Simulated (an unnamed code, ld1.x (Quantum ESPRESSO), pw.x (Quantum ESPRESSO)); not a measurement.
# Equation-of-state test of one RRKJ potential (silicon (Si))

ld1.x (Quantum ESPRESSO) 7.5 input, shortened:

```
&input
   title='Si', zed=14., rel=1, dft='PBESOL', iswitch=3,
   config='[Ne] 3s2 3p2 3d-2'
 /
 &inputp
   pseudotype=2, tm=.false., lloc=0,
   nlcc=.false.
 /
3
3P  2  1   2.00   0.00  1.55  1.55  0.0
3D  3  2  -2.00   0.15  1.40  1.40  0.0
3S  1  0   2.00   0.00  1.35  1.35  0.0
 &test
   configts(1)='3s2 3p2'
 /
```

Crystal test: bcc Si in pw.x 7.5, no spin, 15³ k-points, Fermi–Dirac smearing 0.01 Ry, cutoffs 100/400 Ry. The reference is all-electron LAPW (unnamed code) with the same functional, mesh and smearing; V0 and B0 come from Birch–Murnaghan fits to the pressures at five volumes. Errors are pseudo minus all-electron; Δ is the rms difference of the E(V) curves that follow from these fits, minima aligned, over ±6 % about the mean V0. Mesh and smearing are coarse, so the numbers serve the comparison and aren't converged zero-temperature values; the lattice is a test structure that the element need not adopt.

```
V (Å³/atom)  P all-electron (GPa)  P pseudo (GPa)
     13.541                  5.98            5.66
     13.898                  2.87            2.58
     14.254                  0.14           -0.12
     14.610                 -2.26           -2.50
     14.967                 -4.35           -4.57
```

All-electron: a0 = 3.056 Å (V0 = 14.27 Å³/atom), B0 = 101.5 GPa.

Pseudopotential: mean pressure error (GPa): -0.27; a0 (Å): 3.054; a0 error (%): -0.09; B0 error (%): +0.1; Δ (meV/atom): 0.8.

At the middle volume, how do free energy and pressure move when the wave cutoff is lowered (ecutrho kept at four times it)?

```
cutoff (Ry)  shift of F (meV/atom)  shift of P (GPa)
         45                  +39.5             -0.61
         60                  +26.4             -0.61
         80                   +2.8             -0.32
```

The run at the middle volume (120 k-points, 5 iterations) took about 11 s on one core of a shared host (Neoverse-V1, 32 threads, 247 GiB, load 28).
